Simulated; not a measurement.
An input:

```yaml
crystal:
  lattice:
    - [-1.8281768705, 1.8281768705, 1.8281768705]
    - [1.8281768705, -1.8281768705, 1.8281768705]
    - [1.8281768705, 1.8281768705, -1.8281768705]
  atoms:
    - { symbol: Mg, position: [0.0, 0.0, 0.0] }
hamiltonian:
  xc: blyp
  pseudopotentials:
    kind: paw
    paw:
      Mg: "pseudopotentials/Mg.paw"
basis:
  ecutwfc: 420
  fft_grid_basis: typed
kpoints:
  mp_grid: { grid: [14, 14, 14], shift: [0, 0, 0] }
magnetization:
  spin_polarized: false
scf:
  occupations: { method: fermi_dirac, width: 0.1 }
  lower_state_search: "off"
output:
  stress: true
```

and its output:

```
Engine: dft, x86_64-unknown-linux-gnu
Pseudopotentials: kind: paw
Pseudopotential: Mg, paw, valence charge 10, recommended cutoff 420 eV (normal) 
Functional definition: BLYP
  parameter beta = 0.0042
  parameter a = 0.04918
  parameter b = 0.132
  parameter c = 0.2533
  parameter d = 0.349
  exchange = b88_x(beta = beta)
  correlation = lyp_c(a = a, b = b, c = c, d = d)
Crystal: 1 atoms, lattice volume = 24.441 Å³
Basis set: ecut = 420 eV, 459 PW (Γ), exchange–correlation on 48×48×48 points (8 copies of the dense FFT grid, shifted against one another)
Bands: 9, of which v1, the nominal top of the filled ones, is band 5 counted from 1 (4 counted from 0)
Symmetry: 48 space group operations
Space group: Im-3m (ITA 229), of the structure as read, at distance tolerance 2.9e-5 Å
k-points: 104 of 2744
Non-local potential: Mg, projectors of the file, l = 0: 3, l = 1: 2, l = 2: 1
PAW form: soft (Blöchl's): semilocal exchange-correlation on the pseudo side does not see the compensation charge
PAW frozen core: Mg, regenerated for the run's functional, and the local potential with it (the file was generated under x = pbe(κ = 0.804, μ = 0.2195149727645171), c = pbe(β = 0.06672455060314922))
PAW one-centre angular grid: Mg, 110 points (default); XC on 64 Gauss nodes
Initial density: superposition of atomic densities (neutral atoms: chi_scale 0, normalization atom), corrected by the library's trained network
Initial wavefunctions: pseudopotential atomic-orbital guess
Functional: x = b88, c = lyp
SCF iter   1: F=—  HF=-1926.734121 eV  |F-HF|=—  |Δ(HF+E_count)|=         —  Δρ=2.77e-3  dr2=2.18e-3  ethr=1.77e-3  ⟨swp⟩=5.7  Hψ=6626  notcnv=0
SCF iter   2: F=—  HF=-1926.734620 eV  |F-HF|=—  |Δ(HF+E_count)|=   5.00e-4  Δρ=1.57e-3  dr2=6.05e-4  ethr=2.18e-5  ⟨swp⟩=1.5  Hψ=1824  notcnv=0
SCF iter   3: F=—  HF=-1926.734866 eV  |F-HF|=—  |Δ(HF+E_count)|=   2.46e-4  Δρ=3.64e-4  dr2=1.03e-5  ethr=6.05e-6  ⟨swp⟩=2.9  Hψ=1485  notcnv=0
SCF iter   4: F=—  HF=-1926.734851 eV  |F-HF|=—  |Δ(HF+E_count)|=   1.51e-5  Δρ=1.12e-4  dr2=8.60e-7  ethr=1.03e-7  ⟨swp⟩=2.0  Hψ=1353  notcnv=0
SCF iter   5: F=—  HF=-1926.734851 eV  |F-HF|=—  |Δ(HF+E_count)|=   8.83e-9  Δρ=4.99e-5  dr2=1.97e-7  ethr=8.60e-9  ⟨swp⟩=2.0  Hψ=1477  notcnv=0
SCF iter   6: F=-1926.734851 eV  HF=-1926.734851 eV  |F-HF|=2.00e-8  |Δ(HF+E_count)|=   2.32e-7  Δρ=1.08e-5  dr2=9.36e-9  ethr=1.00e-9  ⟨swp⟩=3.9  Hψ=2534  notcnv=0
SCF 1 converged in 6 iterations: F = -1926.734851 eV  dr2 = 9.36e-9
SCF converged after 6 iterations
Free energy (F): -1926.734851 eV
Harris-Foulkes:  -1926.734851 eV  (|F-HF|=2.00e-8)
Internal energy: -1926.720356 eV  (E = F + TS)
E sigma→0 (E₀):  -1926.727604 eV
Entropy (-TS):   -0.014494 eV (-14.494 meV/atom)
Fermi energy:    5.614126 eV
--- Per-component energies (eV) ---
  E_band       = -361.779780
  E_kinetic    = 74.641982
  E_local      = -1641.863925  (includes V_loc(G=0)·N_el)
  E_nonlocal   = 92.275615
  E_hartree    = 588.953620
  E_xc         = -27.339628
  E_vxc        = -35.399547  (∫ρ·V_xc dr)
  E_paw        = -296.779189  (= ΣΔE_a)
  E_vpaw       = -29.344999  (= ΣTr[D̂ρ^β])
  E_aug_tail   = 0.000000  (compensation charges beyond the density's cutoff)
  E_ewald      = -716.611072
  E_core_change = 0.002240  (= ΣΔE_core)
  E_smearing   = -0.014494  (= −TS)
  E_closure    = -0.000000  (closes the sum)
  Σ components = -1926.734851   (vs F -1926.734851, Δ=0.00e0)
--- Stress (GPa, compression-positive) ---
       -1.071304      -0.000000       0.000000
        0.000000      -1.071304      -0.000000
       -0.000000       0.000000      -1.071304
  P = ⅓ Tr σ = -1.0713 GPa (-10.713 kbar)
```

Run time: the BLYP equation of state behind this took 1.2 s of wall time on 2 threads of Intel Xeon Platinum 8259CL (Skylake/Cascade Lake). The host was shared, so the time is rough. The program was a development build.
